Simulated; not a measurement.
**Two states of VF2**

```
V F
1.0
     4.91566    0.00000    0.00000
     0.00000    4.91566    0.00000
     0.00000    0.00000    3.23132
V F
2 4
Direct
  0.00000 0.00000 0.00000
  0.50000 0.50000 0.50000
  0.30400 0.30400 0.00000
  0.69600 0.69600 0.00000
  0.80400 0.19600 0.50000
  0.19600 0.80400 0.50000
```

Single point with PBEsol. Cutoff 420 eV, PAW datasets, 5×5×7 Γ-centred k mesh, fermi-dirac filling (width 0.1 eV).

State A: V1 up, V2 down (collinear spin). State B: V1 up, V2 up (collinear spin).

Problem. Compare the two self-consistent states.

Solution. State B is lower by 2.6 meV an atom at zero smearing.

```
state  free energy (meV/atom)  largest moment in a small sphere (μB)  net moment (μB/cell)  gap on mesh (eV)  pressure (GPa)  largest force (eV/Å)
    A                     3.0                                   2.23                  0.00              1.07            -6.7                  0.15
    B                     0.0                                   2.27                  6.00              0.46            -6.5                  0.11
```

Origin: a known structure type with other elements, at an estimated volume, so it need not be a known compound. Caveats: an odd or shifted mesh can miss the band edges, so this level's true gap may be smaller.

Cost: two timed runs behind this (inputs of 6 atoms) took 62 s of wall time each, on one thread (processor not recorded). The program was a development build.
